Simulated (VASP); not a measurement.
A run of VASP 6.6.1 is set up as follows.

File INCAR:

```
ALGO = Fast
EDIFF = 1E-6
ENCUT = 520
GGA = PE
ISIF = 2
ISMEAR = 0
LASPH = T
LCHARG = F
LREAL = F
LWAVE = F
NBANDS = 21
NELM = 100
PREC = Accurate
SIGMA = 0.1
```

Contents of KPOINTS:

```
k-points
0
Gamma
  10 10 10
```

POSCAR

```
B4W
1.0
   -2.4713554336      2.4713554336      2.4713554336
    2.4713554336     -2.4713554336      2.4713554336
    2.4713554336      2.4713554336     -2.4713554336
B W
4 1
Direct
    0.5000000000      0.5000000000      0.5000000000
    0.0000000000      0.0000000000      0.5000000000
    0.0000000000      0.5000000000      0.0000000000
    0.5000000000      0.0000000000      0.0000000000
    0.0000000000      0.0000000000      0.0000000000
```

Potentials or basis: VASP PAW PBE potentials, release 64 (B, W_sv).

Command:

```sh
$ cat potpaw_PBE.64/B/POTCAR potpaw_PBE.64/W_sv/POTCAR > POTCAR
$ mpirun -np 1 vasp_std > vasp.out
```

(1) Predict the band gap on the k mesh.

(2) Estimate the pressure.

Answers

(1) none (metal or under the smearing width).

(2) 0.1 GPa.

Time and hardware: the PBE single point behind this (5 atoms in its input) took 31 s of wall time on one MPI rank of AMD EPYC 9R45 (Zen 5). The host was shared, so the time is rough.
